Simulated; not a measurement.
## Collinear states of RbVCl$_{3}$

The calculation used DFT PBE+U, scalar-relativistic, plane waves, PAW.

```
CELL_PARAMETERS angstrom
5.02515 0.00000 0.00000
0.00000 5.02515 0.00000
0.00000 0.00000 5.02515
ATOMIC_POSITIONS crystal
Rb 0.00000 0.00000 0.00000
V 0.50000 0.50000 0.50000
Cl 0.50000 0.50000 0.00000
Cl 0.50000 0.00000 0.50000
Cl 0.00000 0.50000 0.50000
```

The plane-wave cutoff is 420 eV and the Γ-centred k-mesh is 8×8×8. The occupation rule is Gaussian smearing, 0.05 eV and the U_eff on Löwdin-orthogonalised atomic d orbitals is V 1 eV. The list of starting moments (μB, in atom order) is 0 3 0 0 0. The check for lower electronic states after the SCF is on.

All runs keep this geometry, which stands near equilibrium for the lowest state (largest force there 0.000 eV/Å, pressure 0.2 GPa) and needn't be a stable compound; relaxing each order can shift differences of a few meV. A propagation vector, in units of the reciprocal vectors, doubles the cell, which takes an equally dense mesh. Site moments are spin moments in atom-centred spheres that scale with the neighbour distance. The states are those that the runs reached from these starts; a lower one can exist.

Task: Starts tried: ferromagnetic; antiferromagnetic, doubled cell, propagation vector (1/2, 1/2, 1/2). Which state comes out lowest, and what are the moments?

Result: The lowest state is antiferromagnetic, reached from the start “antiferromagnetic, doubled cell, propagation vector (1/2, 1/2, 1/2)”, with site moments (μB) V +2.47, V -2.47.

| start | ends | energy above lowest (meV/atom) | site moments (μB) | gap on mesh (eV) | P (GPa) |
| --- | --- | --- | --- | --- | --- |
| ferromagnetic | ferromagnetic | 12.4 | V +2.47 | 1.07 | 0.5 |
| antiferromagnetic, doubled cell, propagation vector (1/2, 1/2, 1/2) | antiferromagnetic | 0.00 | V +2.47, V -2.47 | 1.83 | 0.2 |

Symmetry holds off the tilts and polar distortions that many cubic perovskites undergo.

Cost: 2 runs of about 1.2 core-minutes in all, on Arm Neoverse V1 (shared hosts).